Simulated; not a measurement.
## Band table of AgF (zincblende type)

```
CELL_PARAMETERS angstrom
0.00000 1.95941 1.95941
1.95941 0.00000 1.95941
1.95941 1.95941 0.00000
ATOMIC_POSITIONS crystal
Ag 0.00000 0.00000 0.00000
F 0.25000 0.25000 0.25000
```

The cell comes from a relaxation on PAW files under the same functional, begun from a prototype that needn't be the stable phase.

Level of theory: DFT with PBEsol, scalar-relativistic, in the program; a Γ-centred 14×14×14 k mesh, Fermi–Dirac smearing of 0.1 eV, no spin polarisation. LAPW: all electrons, basis error target 1 meV/atom.

This run: volume at 0.4 of the series' base cell.

Path points, in fractions of the reciprocal vectors: Γ (0.000, 0.000, 0.000), X (-0.500, -0.500, 0.000), U (-0.375, -0.375, 0.250), K (-0.375, 0.000, 0.375), L (0.000, 0.000, 0.500), W (-0.500, -0.250, 0.250). The distance column jumps between branches of the path. Levels in eV from the Fermi level; bands 16 to 25, counted from the lowest band of the run. The gap is zero, the pressure 456.6 GPa.

```
# k(1/Å) point b16 b17 b18 b19 b20 b21 b22 b23 b24 b25
0.000 Γ -14.63 -14.63 -14.63 -6.02 -6.02 -3.81 0.05 0.05 0.05 16.66
0.200 - -14.70 -14.56 -14.56 -6.15 -5.97 -3.51 -0.01 -0.01 0.00 16.04
0.401 - -14.86 -14.35 -14.35 -6.51 -5.84 -2.68 -0.20 -0.20 -0.18 15.07
0.601 - -15.04 -14.01 -14.01 -6.99 -5.64 -1.53 -0.56 -0.56 -0.44 14.38
0.802 - -15.17 -13.57 -13.57 -7.43 -5.40 -1.46 -1.10 -1.10 0.46 14.01
1.002 - -15.24 -13.06 -13.06 -7.69 -5.14 -2.28 -1.77 -1.77 2.27 13.74
1.203 - -15.26 -12.57 -12.57 -7.70 -4.92 -3.27 -2.45 -2.45 4.25 12.93
1.403 - -15.26 -12.20 -12.20 -7.49 -4.76 -4.15 -2.96 -2.96 6.20 11.48
1.603 X -15.26 -12.06 -12.06 -7.34 -4.71 -4.55 -3.16 -3.16 7.32 10.49
1.674 - -15.25 -12.07 -12.06 -7.34 -4.73 -4.61 -3.13 -3.10 7.35 10.48
1.745 - -15.21 -12.10 -12.06 -7.35 -4.78 -4.75 -3.06 -2.97 7.41 10.46
1.816 - -15.15 -12.15 -12.05 -7.38 -4.91 -4.87 -2.96 -2.82 7.52 10.42
1.887 - -15.07 -12.22 -12.05 -7.44 -5.03 -4.98 -2.82 -2.68 7.67 10.35
1.958 - -14.97 -12.30 -12.04 -7.53 -5.10 -5.08 -2.67 -2.57 7.84 10.24
2.028 - -14.85 -12.40 -12.04 -7.66 -5.23 -5.06 -2.50 -2.50 8.03 10.08
2.099 - -14.74 -12.50 -12.05 -7.78 -5.37 -4.97 -2.48 -2.31 8.23 9.82
2.170 U -14.61 -12.62 -12.09 -7.87 -5.52 -4.83 -2.49 -2.12 8.43 9.44
3.152 K -14.61 -12.62 -12.09 -7.87 -5.52 -4.83 -2.49 -2.12 8.43 9.44
3.365 - -14.28 -12.98 -12.44 -7.67 -5.96 -4.33 -2.67 -1.53 7.71 8.91
3.577 - -14.03 -13.35 -13.11 -6.72 -6.34 -4.23 -2.58 -0.96 5.66 9.26
3.790 - -13.97 -13.75 -13.69 -6.59 -5.65 -4.31 -2.06 -0.48 3.59 9.73
4.002 - -14.37 -13.99 -13.91 -6.67 -5.63 -3.29 -1.55 -0.12 1.67 10.55
4.215 - -14.65 -14.25 -14.10 -6.57 -5.87 -2.31 -1.17 0.08 0.27 11.84
4.427 - -14.72 -14.46 -14.35 -6.34 -5.99 -2.69 -0.60 -0.10 0.13 13.57
4.640 - -14.67 -14.59 -14.55 -6.11 -6.01 -3.48 -0.11 -0.01 0.08 15.51
4.853 Γ -14.63 -14.63 -14.63 -6.02 -6.02 -3.81 0.05 0.05 0.05 16.66
5.026 - -14.65 -14.59 -14.59 -6.05 -6.05 -3.59 -0.08 0.05 0.05 15.72
5.200 - -14.68 -14.49 -14.49 -6.12 -6.12 -3.03 -0.38 0.03 0.03 13.89
5.373 - -14.65 -14.34 -14.34 -6.18 -6.18 -2.55 -0.49 -0.07 -0.07 11.95
5.547 - -14.51 -14.17 -14.17 -6.16 -6.16 -2.87 -0.30 -0.30 0.25 10.18
5.720 - -14.23 -14.02 -14.02 -6.03 -6.03 -3.67 -0.65 -0.65 1.49 8.73
5.894 - -13.90 -13.90 -13.88 -5.79 -5.79 -4.54 -1.09 -1.09 2.71 7.68
6.068 - -13.83 -13.83 -13.55 -5.55 -5.55 -5.21 -1.47 -1.47 3.62 7.06
6.241 L -13.81 -13.81 -13.42 -5.46 -5.44 -5.44 -1.63 -1.63 3.95 6.87
6.383 - -13.83 -13.77 -13.39 -5.66 -5.47 -5.32 -1.66 -1.62 4.14 6.93
6.525 - -13.88 -13.68 -13.27 -6.01 -5.54 -5.20 -1.76 -1.59 4.67 7.12
6.666 - -13.96 -13.57 -13.03 -6.47 -5.65 -5.05 -1.93 -1.55 5.47 7.42
6.808 - -14.05 -13.45 -12.71 -6.94 -5.78 -4.89 -2.19 -1.50 6.46 7.81
6.950 - -14.15 -13.29 -12.39 -7.32 -5.95 -4.75 -2.50 -1.46 7.55 8.26
7.091 - -14.23 -13.10 -12.16 -7.50 -6.15 -4.66 -2.81 -1.42 8.49 8.88
7.233 - -14.28 -12.92 -12.08 -7.48 -6.39 -4.62 -3.03 -1.40 8.96 9.71
7.375 W -14.30 -12.84 -12.08 -7.41 -6.52 -4.61 -3.11 -1.40 9.13 10.05
7.475 - -14.36 -12.78 -12.07 -7.41 -6.47 -4.61 -3.11 -1.44 9.02 10.07
7.575 - -14.51 -12.66 -12.07 -7.40 -6.33 -4.62 -3.11 -1.56 8.72 10.12
7.676 - -14.69 -12.50 -12.07 -7.39 -6.10 -4.63 -3.12 -1.76 8.37 10.20
7.776 - -14.88 -12.35 -12.07 -7.37 -5.80 -4.64 -3.13 -2.03 8.02 10.28
7.876 - -15.04 -12.23 -12.06 -7.36 -5.45 -4.65 -3.14 -2.36 7.72 10.36
7.976 - -15.16 -12.13 -12.06 -7.35 -5.08 -4.65 -3.15 -2.70 7.50 10.43
8.076 - -15.24 -12.08 -12.06 -7.34 -4.78 -4.62 -3.15 -3.01 7.37 10.47
8.177 X -15.26 -12.06 -12.06 -7.34 -4.71 -4.55 -3.16 -3.16 7.32 10.49
```

Cost: the run behind this (2 atoms in its input) took 63 s of wall time on one thread of Arm Neoverse V1, with a peak memory of 0.47 GiB. The command was `dft run input.yaml --threads 1 --pin off --max-ram 2048MiB --backend cpu --events-out ev --progress --plain --runs-dir out`. The host was shared, so the time is rough. The program was a development build.
